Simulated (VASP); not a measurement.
Runs of VASP 6.6.1 on Ga2AsP. It takes space group R3m (No. 160, trigonal). Conventional cell: a = 3.960 Å, b = 3.960 Å, c = 19.402 Å, α = 90.00°, β = 90.00°, γ = 120.00°. Around Ga (site symmetry 3m) lie 3 P at 2.43 Å and 1 As at 2.43 Å. Around Ga (site symmetry 3m) lie 1 P at 2.43 Å and 3 As at 2.43 Å. P (site symmetry 3m) is surrounded by 4 Ga at 2.43 Å. As (site symmetry 3m) has 4 Ga at 2.43 Å as nearest neighbours. The cell comes from a database or a generator and needn't be the stable form of this composition.

```tsv
task	level	potentials or basis	cell	k mesh	cutoff (eV)	mesh quality	gap on the mesh (eV)
relaxation of cell and atoms	PBEsol	VASP PAW PBE potentials, release 64 (Ga_d, P, As)	relaxed	3 × 3 × 3	600	coarse	0.78
band structure	LDA	VASP PAW LDA potentials, release 64 (Ga_d, P, As)	R3m, 20.84 Å³/atom	4 × 4 × 4	300	coarse	0.98
band structure	PBEsol	VASP PAW PBE potentials, release 64 (Ga_d, P, As)	R3m, 21.96 Å³/atom	7 × 7 × 7	520	not flagged	(a)
band structure	PBEsol	VASP PAW PBE potentials, release 64 (Ga_d, P, As)	R3m, 21.56 Å³/atom	3 × 3 × 3	520	coarse	0.78
```

Alike in all rows: no spin polarisation; smearing gaussian 0.02 eV.

**Question.** Fill in the values left out.

**Answer.** (a) 0.87.

Caveats: some runs use coarse meshes; the PAW data sets were made with another functional, which shifts forces and pressure a little (some runs); an odd mesh through Γ misses points on the zone boundary, where band edges often lie (some runs); the cutoff is under 1.25 times the usual one of these potentials, so pressure, stress and relaxed cells hold a basis-set (Pulay) error (some runs).

A k mesh can miss the band edges, and the runs leave out spin-orbit coupling on As, Ga.

Wall times with 4 atoms in the input: LDA band structure, 34 s; PBEsol cell relaxation, 92 s; PBEsol band structure (2 runs), 2.1 to 3.6 min each. They ran on one MPI rank of various AMD EPYC and Intel Xeon processors. Launch command: `mpirun -np 1 vasp_std > vasp.out`. The times give a sense of scale, and aren't a controlled comparison. The hosts were shared with other jobs.
